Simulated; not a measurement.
**CrB-type YSi**

Method: PBE, scalar-relativistic; no spin polarisation; PAW, 420 eV, Γ-centred 3×3×7 mesh, 0.05 eV Gaussian smearing. The datasets are the program's generated set soft_2.

```cif
data_structure
_symmetry_space_group_name_H-M 'P 1'
_symmetry_Int_Tables_number 1
_cell_length_a 11.4063
_cell_length_b 11.4063
_cell_length_c 3.8331
_cell_angle_alpha 90.000
_cell_angle_beta 90.000
_cell_angle_gamma 135.905
_cell_volume 347.02
loop_
_atom_site_label
_atom_site_type_symbol
_atom_site_fract_x
_atom_site_fract_y
_atom_site_fract_z
_atom_site_occupancy
Y1 Y 0.42970 0.07030 0.25000 1
Y2 Y 0.07030 0.42970 0.75000 1
Si1 Si 0.28797 0.21203 0.25000 1
Si2 Si 0.21203 0.28797 0.75000 1
Y3 Y 0.42970 0.57030 0.25000 1
Y4 Y 0.07030 0.92970 0.75000 1
Si3 Si 0.28797 0.71203 0.25000 1
Si4 Si 0.21203 0.78797 0.75000 1
Y5 Y 0.92970 0.07030 0.25000 1
Y6 Y 0.57030 0.42970 0.75000 1
Si5 Si 0.78797 0.21203 0.25000 1
Si6 Si 0.71203 0.28797 0.75000 1
Y7 Y 0.92970 0.57030 0.25000 1
Y8 Y 0.57030 0.92970 0.75000 1
Si7 Si 0.78797 0.71203 0.25000 1
Si8 Si 0.71203 0.78797 0.75000 1
```

The cell came from substitution into a structure type; no database entry of this phase was matched, which doesn't show that none exists.

The cell above (space group Cmcm at a tolerance of 0.05 Å) comes from a relaxation within its symmetry on a finer mesh. All atoms were then moved at random (spread 0.05 Å) and the cell was relaxed without symmetry.

A non-hydrostatic stress of up to 0.3 GPa remains in this cell.

**Question.** Is the structure a local minimum under this test?

**Answer.** It returns: the energy ends 0.1 meV/atom under the undisturbed cell and space group Cmcm is found again (tolerance 0.05 Å). The test covers only distortions that fit this cell.

The k-mesh is coarse, so small energy differences aren't converged.

Wall times with 16 atoms in the input, where recorded: PBE single point, 15 s; PBE cell relaxation, 4.4 min. They ran on 2 threads of Arm Neoverse V2. Launch command: `dft run input.yaml --threads 2 --pin off --max-ram 2662MiB --backend cpu --events-out ev --progress --plain --runs-dir out`. This isn't a like-for-like benchmark. The hosts were shared, and the program was a development build.
